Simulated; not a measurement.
# CeN (PbO-type structure)

The computed numbers are results of PBE+U (U_eff = 5 eV on Ce 4f), scalar-relativistic (collinear spin) in a plane-wave PAW code at 420 eV, 6×6×6 k-mesh, Gaussian smearing of 0.05 eV; PAW files: the program's generated set soft_2.

```yaml
crystal:
  lattice:
    - [4.44565, 0.00000, 0.00000]
    - [0.00000, 4.44565, 0.00000]
    - [0.00000, 0.00000, 3.79522]
  atoms:
    - { symbol: Ce, position: [0.50000, 0.00000, 0.25021] }
    - { symbol: Ce, position: [0.00000, 0.50000, 0.74979] }
    - { symbol: N, position: [0.00000, 0.00000, 0.00000] }
    - { symbol: N, position: [0.50000, 0.50000, 0.00000] }
```

The start was a prototype's sites filled with these elements. The Crystallography Open Database lists the compound in space group Fm-3m (rock salt), so this is a trial structure.

Magnetic state: ferromagnetic, site spin moments Ce 0.93 μB.

Cell and atoms are those of this level's equilibrium.

Path: Γ–X–M–Γ–Z–R–A–Z | X–R | M–A, with Γ = (0.000, 0.000, 0.000), X = (0.000, 0.500, 0.000), M = (0.500, 0.500, 0.000), Z = (0.000, 0.000, 0.500), R = (0.000, 0.500, 0.500), A = (0.500, 0.500, 0.500) in reciprocal vectors of the calculation's cell.

Is it a metal or an insulator, and if it has a gap, where are the band edges on this path?

An insulator with a gap of 1.24 eV on the path, the valence band topping between M and Γ and the conduction band bottoming at Γ; the smallest direct gap is 1.52 eV.

Bands as a text map, energy in eV from the Fermi level (dashes), each leg drawn with the same width, + spin up, o spin down, # both:
```
  5.57 |###oooo  ooo +++ooo######oo######ooooo#ooo o######     oo#o++++##  
  5.14 |ooooooooo   #oo####oooo+ +o#   +ooo    ###o##oo   oooooo#  oooo##oo
  4.71 |#####ooooo##oooo#oo####oo######o#ooooooooo#ooo##o#ooooo#ooooooooo##
  4.29 |##########################ooo####################o#################
  3.86 |######++++########################################+++++++##########
  3.43 |####+     #+++++#++++##+#++#++#####+##+++++++###++     o#++++++++++
  3.00 |######o o#+     +#oo##### o+o###+++oo##     ##o##o  o##+#oo        
  2.57 |##o+#####        o####+   +#   +oo#++++######o#   ###+ #+++     +##
  2.14 |  +oo#+ +#oo    o#o#     ##     ++      ++###+        #      oo####
  1.71 |  o##     ++#oo#+##o    o#                           o     oo+#    
  1.29 |oo####   ####++######oo#+                           o+     ++#     
  0.86 |##+  +###    ###o   ###+                          ##+      ##      
  0.43 |+                    +                                             
  0.00 |-------------------------------------------------------------------
 -0.43 |                  #                                                
 -0.86 |##            o### ####o                    ##             o       
 -1.29 |++#####+++####+# +++#+++#o     ###      +++#++##  ++++     +##  +++
 -1.71 |#++ ooo###++++++#++#+#++++#####+++#+++#### o##++##### ++++++++###  
 -2.14 |#######+################o    +##################+ ++###############
 -2.57 |    #####        ##     #######+#o###    oo##+#############     ooo
 -3.00 |    ##   ##      ##      #    +######o o#++##          +###    #+++
 -3.43 |####       ##  o#  ###############   +#+    ######           ##    
 -3.86 |             ###           +#####            #####         ##      
 -4.29 |                                                                   
 -4.71 |                                                                   
 -5.14 |                                                                   
 -5.57 |                                                                   
 -6.00 |                                                                   
        Γ      X      M      Γ      Z      R      A      ZX       RM      A
```

Formal charges Ce³⁺, N³⁻ leave Ce³⁺ with an open 4f¹ shell. A part-filled shell gives a gap only if something splits it: here the Hubbard U pushes the occupied f orbitals down and the empty ones up, perhaps past the metal's d band, and the gap is 1.24 eV.

Within 0.6 eV of the edges the projected states are 80 % N 2p at the top of the valence band and 63 % Ce 5d at the bottom of the conduction band. The lowest excitation takes an electron from N back to Ce, as in polar semiconductors.

Open d and f shells can converge to several self-consistent states; this is the one that the run reached. These numbers lack spin–orbit coupling. Site moments are of spin, integrated over atomic spheres. The moments were started parallel, and the real magnetic order may be another.

The state of the open shells isn't shown to be the lowest, and forces and pressures are less sure for it.

Time and hardware: the run behind this (4 atoms in its input, 2 SCF iterations) took 67 s on 2 threads of Arm Neoverse N1, with a peak memory of 0.87 GiB. Command: `dft run input.yaml --threads 2 --pin off --max-ram 2662MiB --backend cpu --events-out ev --progress --plain --runs-dir out`. The host was shared, and the program was a development build.
